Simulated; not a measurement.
The calculation used an electronic-structure code, DFT PBE, scalar-relativistic, plane waves, PAW. All cells share a 420 eV cutoff and Γ-centred k meshes spaced at most about 0.3 Å⁻¹ (about 0.25 or finer for metals, 2π included). No spin polarisation.

All energies are static (0 K, no zero-point motion).

Question: Which of these relaxed structures of HfGa₂As₂ is the lowest in energy?
A.

```
CELL_PARAMETERS angstrom
3.79197 0.00000 0.00000
-1.89598 3.28394 0.00000
0.00000 0.00000 8.84389
ATOMIC_POSITIONS crystal
Hf 0.00000 0.00000 0.00000
Ga 0.66667 0.33333 0.36819
Ga 0.33333 0.66667 0.63181
As 0.66667 0.33333 0.81355
As 0.33333 0.66667 0.18645
```

B.

```
CELL_PARAMETERS angstrom
-1.89461 1.89461 7.02859
1.89461 -1.89461 7.02859
1.89461 1.89461 -7.02859
ATOMIC_POSITIONS crystal
Hf 0.00000 0.00000 0.00000
Ga 0.59017 0.59017 0.00000
Ga 0.40983 0.40983 0.00000
As 0.75000 0.25000 0.50000
As 0.25000 0.75000 0.50000
```

C.

```
CELL_PARAMETERS angstrom
-1.80998 1.80998 7.70490
1.80998 -1.80998 7.70490
1.80998 1.80998 -7.70490
ATOMIC_POSITIONS crystal
Hf 0.00000 0.00000 0.00000
Ga 0.75000 0.25000 0.50000
Ga 0.25000 0.75000 0.50000
As 0.41253 0.41253 0.00000
As 0.58747 0.58747 0.00000
```

D.

```
CELL_PARAMETERS angstrom
4.63219 0.00000 0.00000
-2.31610 4.01160 0.00000
0.00000 0.00000 5.43791
ATOMIC_POSITIONS crystal
Hf 0.00000 0.00000 0.09248
Ga 0.33333 0.66667 0.79034
Ga 0.66667 0.33333 0.79034
As 0.33333 0.66667 0.30424
As 0.66667 0.33333 0.30424
```

Answer: A. The next of these, C, lies 181 meV/atom higher. Forms: A P-3m1; C I4/mmm; D P6mm; B I4/mmm. Counting As atoms around Ga and Hf (those within 1.25 times the shortest such distance or 1.15 times the sum of covalent radii, 1.27 where that leaves under three; the shortest distance is added where it exceeds 1.18 times the sum of covalent radii): A has Hf 6, Ga 3; C has Hf 8, Ga 4 from 3.1 Å; D has Hf 6, Ga 2; B has Hf 8 from 4.0 Å, Ga 4 from 2.9 Å. All come from invented guesses. Shaken at random and relaxed again, A came back.

No dispersion correction is applied, so the spacing and binding between layers, chains or molecules are poorly described (P-3m1), and this can change margins and order among such cells. These runs have no spin–orbit coupling, which can matter for Hf. Cells without such a test can be saddle points. Some structure types and database cells were kept out of the candidates from the start, so a known form may be missing.
